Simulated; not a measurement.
The calculation used an electronic-structure code, DFT PBE, scalar-relativistic, plane waves, PAW. All cells share a 420 eV cutoff and Γ-centred k meshes spaced about 0.3 Å⁻¹ or finer (0.25 for metals, 2π included). No spin polarisation in the final relaxations.

All energies are static (0 K, no zero-point motion). All come from trial cells, and lower structures may exist.

Problem. Order these relaxed structures of TePt2 by energy, lowest first, with the energy over the lowest of them.
A.

```cif
data_structure
_symmetry_space_group_name_H-M 'I4/mcm'
_symmetry_Int_Tables_number 140
_cell_length_a 5.4412
_cell_length_b 5.4412
_cell_length_c 8.0493
_cell_angle_alpha 90.000
_cell_angle_beta 90.000
_cell_angle_gamma 90.000
_cell_volume 238.31
loop_
_atom_site_label
_atom_site_type_symbol
_atom_site_symmetry_multiplicity
_atom_site_Wyckoff_symbol
_atom_site_fract_x
_atom_site_fract_y
_atom_site_fract_z
_atom_site_occupancy
Te1 Te 4 a 0.00000 0.00000 0.25000 1
Pt1 Pt 8 h 0.17788 0.67788 0.00000 1
```

B.

```cif
data_structure
_symmetry_space_group_name_H-M 'Pmma'
_symmetry_Int_Tables_number 51
_cell_length_a 3.9838
_cell_length_b 4.0202
_cell_length_c 9.2405
_cell_angle_alpha 90.000
_cell_angle_beta 90.000
_cell_angle_gamma 90.000
_cell_volume 148.00
loop_
_atom_site_label
_atom_site_type_symbol
_atom_site_symmetry_multiplicity
_atom_site_Wyckoff_symbol
_atom_site_fract_x
_atom_site_fract_y
_atom_site_fract_z
_atom_site_occupancy
Te1 Te 2 e 0.25000 0.00000 0.69921 1
Pt1 Pt 2 e 0.75000 0.00000 0.89232 1
Pt2 Pt 2 f 0.25000 0.50000 0.87844 1
```

C.

```cif
data_structure
_symmetry_space_group_name_H-M 'Pnma'
_symmetry_Int_Tables_number 62
_cell_length_a 5.4780
_cell_length_b 4.8709
_cell_length_c 8.4371
_cell_angle_alpha 90.000
_cell_angle_beta 90.000
_cell_angle_gamma 90.000
_cell_volume 225.12
loop_
_atom_site_label
_atom_site_type_symbol
_atom_site_symmetry_multiplicity
_atom_site_Wyckoff_symbol
_atom_site_fract_x
_atom_site_fract_y
_atom_site_fract_z
_atom_site_occupancy
Te1 Te 4 c 0.34588 0.75000 0.37457 1
Pt1 Pt 4 c 0.35997 0.75000 0.04589 1
Pt2 Pt 4 c 0.17432 0.75000 0.72932 1
```

Solution. B (0 meV/atom), C (69 meV/atom), A (131 meV/atom). Forms: B Pmma; C Pnma; A I4/mcm. Counting Te atoms around Pt (those within 1.25 times the shortest such distance or 1.15 times the sum of covalent radii; a plus sign parts nearer from farther groups; a slash parts the counts of unlike sites): B has Pt 2; C has Pt 2+1/5; A has Pt 4.

No dispersion correction is applied, so the spacing and binding between layers, chains or molecules are poorly described (Pmma), and this can change margins and order among such cells. Spin–orbit coupling, which can matter for Pt and Te, is left out. With atoms moved at random, Pmma came back. Without a clear test, and held by symmetry: Pnma and I4/mcm. Some structure types and database cells were kept out of the candidates from the start, so a known form may be missing.

Run times: 6 of the runs behind this (PBE cell relaxation; inputs of 6 to 12 atoms) needed 68 s to 10 min of wall time each (median 2.9 min), on one thread of Intel Xeon at 2.7 GHz. Launch command: `dft run input.yaml --threads 1 --pin off --max-ram 2560MiB --backend cpu --events-out ev --progress --plain --runs-dir out`. The hosts were shared with other jobs. The program was a development build.
